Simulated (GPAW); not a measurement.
# TiS in GPAW: convergence with bands over the usual count

The system is TiS.

```xyz
2
Lattice="3.3386 0.0000 0.0000 -1.6693 2.8913 0.0000 0.0000 0.0000 4.4988" Properties=species:S:1:pos:R:3 pbc="T T T"
Ti    0.0000    0.0000    2.2494
S     0.0000    0.0000    0.0000
```

The cell was built by a generator and needn't be a form met in nature.

| Property | Result |
| --- | --- |
| Program | GPAW 26.7.0 |
| Task | convergence study |
| Functional | PBE |
| Potentials or basis | GPAW PAW data sets (gpaw-data 1.2.1) |
| Cutoff | 600 eV |
| Basis | pw |
| k mesh | 7 × 7 × 5 |
| Occupations | fermi-dirac, width 0.05 eV |
| Spin | no spin polarisation |

These are the settings of the first run; the series varies bands over the usual count, with any setting tied to it.

Hardware: 1 thread of Arm Neoverse V1, on a shared host.

```tsv
bands over the usual count	energy less the tightest run, at zero smearing (meV/atom)	SCF cycles	CPU time (s)	peak memory (GiB)
0.72	0.00	11	10	0.15
0.8	0.00	11	10	0.15
0.9	0.00	11	11	0.15
1	0.00	11	13	0.15
1.3	0.00	11	16	0.15
1.7	0.00	11	21	0.16
2.5	0.00	11	30	0.17
```

Against the tightest run, the energy stays within 1 meV/atom from 0.72 on. The tightest run that finished is the yardstick and may itself not be fully converged.
